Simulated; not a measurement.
An input:

```yaml
crystal:
  lattice:
    - [-3.0679428315, 3.0679428315, 3.0679428315]
    - [3.0679428315, -3.0679428315, 3.0679428315]
    - [3.0679428315, 3.0679428315, -3.0679428315]
  atoms:
    - { symbol: Hg, position: [0.0, 0.0, 0.0] }
hamiltonian:
  xc: rpbe
  pseudopotentials:
    kind: paw
    paw:
      Hg: "pseudopotentials/Hg.paw"
basis:
  ecutwfc: 420
  fft_grid_basis: typed
kpoints:
  mp_grid: { grid: [9, 9, 9], shift: [0, 0, 0] }
magnetization:
  spin_polarized: false
scf:
  occupations: { method: fermi_dirac, width: 0.1 }
  lower_state_search: "off"
output:
  stress: true
```

and its output:

```
Engine: dft, x86_64-unknown-linux-gnu
Pseudopotentials: kind: paw
Pseudopotential: Hg, paw, valence charge 20, recommended cutoff 420 eV (normal) 
Functional definition: RPBE
  parameter kappa = 0.804
  parameter beta = 0.06672455060314922
  exchange = rpbe_x(kappa = kappa, mu = beta*pi^2/3)
  correlation = pbe_c(beta = beta)
Crystal: 1 atoms, lattice volume = 115.505 Å³
Basis set: ecut = 420 eV, 2243 PW (Γ)
Bands: 14, of which v1, the nominal top of the filled ones, is band 10 counted from 1 (9 counted from 0)
Symmetry: 48 space group operations
Space group: Im-3m (ITA 229), of the structure as read, at distance tolerance 4.9e-5 Å
k-points: 35 of 729
Non-local potential: Hg, projectors of the file, l = 0: 3, l = 1: 2, l = 2: 2, l = 3: 1
PAW form: soft (Blöchl's): semilocal exchange-correlation on the pseudo side does not see the compensation charge
PAW frozen core: Hg, regenerated for the run's functional, and the local potential with it (the file was generated under x = pbe(κ = 0.804, μ = 0.2195149727645171), c = pbe(β = 0.06672455060314922))
PAW one-centre angular grid: Hg, 590 points (default); XC on 64 Gauss nodes
Initial density: superposition of atomic densities (neutral atoms: chi_scale 0, normalization atom), corrected by the library's trained network
Initial wavefunctions: pseudopotential atomic-orbital guess
Functional: x = rpbe, c = pbe(β = 0.06672455060314922)
SCF iter   1: F=—  HF=-13828.317274 eV  |F-HF|=—  |Δ(HF+E_count)|=         —  Δρ=8.06e-4  dr2=7.40e-4  ethr=1.77e-3  ⟨swp⟩=4.5  Hψ=2451  notcnv=0
SCF iter   2: F=—  HF=-13828.317180 eV  |F-HF|=—  |Δ(HF+E_count)|=   9.38e-5  Δρ=2.75e-4  dr2=4.18e-5  ethr=3.70e-6  ⟨swp⟩=3.0  Hψ=1096  notcnv=0
SCF iter   3: F=—  HF=-13828.317161 eV  |F-HF|=—  |Δ(HF+E_count)|=   1.93e-5  Δρ=1.15e-4  dr2=7.41e-6  ethr=2.09e-7  ⟨swp⟩=2.0  Hψ=721  notcnv=0
SCF iter   4: F=—  HF=-13828.317156 eV  |F-HF|=—  |Δ(HF+E_count)|=   4.50e-6  Δρ=2.46e-5  dr2=2.50e-7  ethr=3.71e-8  ⟨swp⟩=3.0  Hψ=700  notcnv=0
iter 5 did not close the SCF: its close was put off for the readings that it lacked (scf_convergence_deferred on its scf_iter line)
SCF iter   5: F=-13828.317156 eV  HF=-13828.317156 eV  |F-HF|=1.06e-9  |Δ(HF+E_count)|=   1.07e-7  Δρ=3.22e-6  dr2=3.48e-9  ethr=1.25e-9  ⟨swp⟩=3.0  Hψ=819  notcnv=0
SCF iter   6: F=-13828.317156 eV  HF=-13828.317156 eV  |F-HF|=3.64e-12  |Δ(HF+E_count)|=   2.04e-9  Δρ=1.35e-7  dr2=7.59e-12  ethr=1.74e-11  ⟨swp⟩=1.7  Hψ=1530  notcnv=0
SCF 1 converged in 6 iterations: F = -13828.317156 eV  dr2 = 7.59e-12
SCF converged after 6 iterations
Free energy (F): -13828.317156 eV
Harris-Foulkes:  -13828.317156 eV  (|F-HF|=3.64e-12)
Internal energy: -13828.317156 eV  (E = F + TS)
E sigma→0 (E₀):  -13828.317156 eV
Fermi energy:    -0.395803 eV
--- Per-component energies (eV) ---
  E_band       = -668.531056
  E_kinetic    = 605.746159
  E_local      = -4593.873944  (includes V_loc(G=0)·N_el)
  E_nonlocal   = 72.328665
  E_hartree    = 1977.186256
  E_xc         = -220.488784
  E_vxc        = -261.143813  (∫ρ·V_xc dr)
  E_paw        = -9961.054502  (= ΣΔE_a)
  E_vpaw       = -445.961586  (= ΣTr[D̂ρ^β])
  E_aug_tail   = 0.000950  (compensation charges beyond the density's cutoff)
  E_ewald      = -1708.104563
  E_core_change = -0.057394  (= ΣΔE_core)
  E_smearing   = -0.000000  (= −TS)
  E_closure    = -0.000000  (closes the sum)
  Σ components = -13828.317156   (vs F -13828.317156, Δ=0.00e0)
--- Stress (GPa, compression-positive) ---
       -0.020237       0.000000       0.000000
        0.000000      -0.020237       0.000000
       -0.000000      -0.000000      -0.020237
  P = ⅓ Tr σ = -0.0202 GPa (-0.202 kbar)
```

Timing: the RPBE equation of state behind this needed 1.1 s on 2 threads of AMD EPYC 7R32 (Zen 2). The host was shared with other jobs. The program was a development build.
